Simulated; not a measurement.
Method: DFT PBE, scalar-relativistic, plane waves, PAW. All cells share a 420 eV cutoff and Γ-centred k meshes spaced at most about 0.3 Å⁻¹ (about 0.25 or finer for metals, 2π included). No spin polarisation.

Each guess is relaxed in cell and atoms at zero pressure, on a coarse mesh first where it starts far from rest and then on a converged one. The steps can't lower the symmetry of the start, but it can rise. Energies are static (0 K, no zero-point motion).

Two unrelaxed guesses for Be2CdO3:

A.

```yaml
crystal:
  lattice:
    - [2.50565, -4.34471, 0.00000]
    - [2.50565, 4.34471, 0.00000]
    - [-0.06017, 0.00000, 2.87237]
  atoms:
    - { symbol: Be, position: [0.66700, 0.33300, 0.00000] }
    - { symbol: Be, position: [0.33300, 0.66700, 0.00000] }
    - { symbol: Cd, position: [0.00000, 0.00000, 0.00000] }
    - { symbol: O, position: [0.00000, 0.50000, 0.50000] }
    - { symbol: O, position: [0.50000, 0.00000, 0.50000] }
    - { symbol: O, position: [0.50000, 0.50000, 0.50000] }
```

B.

```yaml
crystal:
  lattice:
    - [2.39970, 1.38547, 3.67930]
    - [-2.39970, 1.38547, 3.67930]
    - [0.00000, -2.77093, 3.67930]
  atoms:
    - { symbol: Be, position: [0.62587, 0.62587, 0.62587] }
    - { symbol: Be, position: [0.37413, 0.37413, 0.37413] }
    - { symbol: Cd, position: [0.00000, 0.00000, 0.00000] }
    - { symbol: O, position: [0.00000, 0.50000, 0.00000] }
    - { symbol: O, position: [0.50000, 0.00000, 0.00000] }
    - { symbol: O, position: [0.00000, 0.00000, 0.50000] }
```

Task: Which guess leads to the lower structure, and by how much?

Result: A ends lower, by 167 meV/atom. A: C2/m at 10.4 Å³/atom → Cmmm at 9.6 Å³/atom; B: R-3m at 12.2 Å³/atom → R-3m at 15.1 Å³/atom. Counting O atoms around Be and Cd (those within 1.25 times the shortest such distance or 1.15 times the sum of covalent radii, 1.27 where that leaves under three; a plus sign parts nearer from farther groups), the end of A has Be 2+2, Cd 4 and the end of B has Be 3, Cd 6. End of A. Conventional cell: a = 5.329 Å, b = 7.741 Å, c = 2.799 Å. Be has 2 O at 1.57 Å, 2 O at 1.79 Å, 1 Be at 2.22 Å, 3 Cd at 2.76–2.89 Å and 2 Be at 2.80 Å; Cd has 4 O at 2.35 Å, 6 Be at 2.76–2.89 Å, 2 Cd at 2.80 Å and 4 O at 3.01 Å; O on a site of symmetry 2/m is surrounded by 2 Be at 1.57 Å and 2 Cd at 2.35 Å; 1 more site not described. End of B. Conventional cell: a = 5.237 Å, c = 11.459 Å. Be is surrounded by 3 O at 1.55 Å and 1 Cd at 2.26 Å; Cd has 2 Be at 2.26 Å and 6 O at 2.44 Å; around O lie 2 Be at 1.55 Å and 2 Cd at 2.44 Å.

Ends held by symmetry can be saddle points. Neither end is the lowest form computed: that has Be and Cd ordered on wurtzite sites, space group Cmc2_1 (No. 36) and lies 0.38 eV/atom below the better end. Some types were kept out of the candidates beforehand, so the set may lack a known form.
